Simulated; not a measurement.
**Charge transition levels of Sr started on a Ti site in cubic perovskite SrTiO3**

Supercell of 40 atoms (a = 7.783 Å, b = 7.783 Å, c = 7.783 Å, α = 90.00°, β = 90.00°, γ = 90.00°), the single k point (¼, ¼, ¼) without its symmetry partners, the program with PAW and plane waves, without spin–orbit coupling. Each charge state was relaxed with PBEsol; where several starts ran, each row takes the lowest. The valence top and gap of the host come from its small cell on a dense mesh, with the band extrema sought between the mesh points, lined up by the mean potential. Energies hold the monopole and alignment terms (assumed dielectric constant 300) and put the Fermi level at the host's valence top.

PBEsol (host gap 1.85 eV):

```csv
charge,energy less that of q = +3 (eV),moment (μB),nearest atoms to the placed atom or the middle of the vacant sites (Å)
+3,0.000,1.0,"O 2.23, O 2.26, O 2.28, O 2.34, O 2.37, O 2.51"
+1,2.659,3.0,"O 2.25, O 2.25, O 2.25, O 2.26, O 2.28, O 2.29"
0,3.229,2.0,"O 2.24, O 2.25, O 2.25, O 2.26, O 2.27, O 2.28"
−1,3.769,1.0,"O 2.22, O 2.22, O 2.22, O 2.27, O 2.27, O 2.27"
−2,4.154,0 (no spin),"O 2.22, O 2.22, O 2.22, O 2.29, O 2.29, O 2.29"
```

Problem. Where do the PBEsol transition levels lie? A level (q/q′) is [E(q′) − E(q)]/(q − q′).

Solution. Among the charges computed, from the valence top: (+3/−2) at 0.83 eV, across charges that are missing here (it is a level only if those are never the lowest). The states +1, 0, −1 are never the lowest among those computed.

Semilocal functionals tend to spread a hole or an electron that a hybrid traps.

The alignment term reaches 2.01 eV here, and the levels are uncertain by a good part of that.

The ideal cubic host may itself distort around the defect, which enters these energies.

Strontium on a titanium site should be a double acceptor: Sr²⁺ replaces Ti⁴⁺, and the −2 state fills the O 2p shell. The less negative and positive states therefore hold holes in oxygen states rather than a higher oxidation state of Sr. The moments from +1 to −1 fit this, with one unpaired spin per hole, and the nearest Sr–O distances hardly change. These distances are short for Sr–O, as expected for a large ion squeezed into a small site.

The +3 state breaks the pattern: five holes leave a moment of only 1.0 μB, and the nearest oxygens spread out to 2.51 Å. This suggests that most holes pair, possibly through O–O bonding. Such pairing could favour a direct change from +3 to −2, but so could an error in the electrostatic reference of a small, highly charged cell. The mid-gap crossing at 0.83 eV is at odds with simple acceptor behaviour and doesn't establish Sr as a deep five-electron donor. An O–O distance or a hole density would test the pairing.

Wall time of the runs, where recorded: PBEsol single point (4 runs), 0.3 to 2.8 s each on 7 to 8 threads, plus one NVIDIA GB300 GPU for 2 of the runs; PBEsol relaxation (5 runs, 40 atoms), 19 s to 3.4 min each on 2 to 8 threads, plus one NVIDIA GB300 or H100 GPU for 3 of the runs. They ran on 2 to 8 threads of AMD EPYC 7R13 or Arm Neoverse V2 (where recorded), plus one NVIDIA GB300 or H100 GPU for 5 of the runs. Launch command of the longest: `dft run in.yaml --threads 7 --pin off --max-ram 13300MiB --runs-dir r --events-out ev --progress --plain`. Each time covers all that its run computed. Some machines were shared with other jobs. The program was a development build.
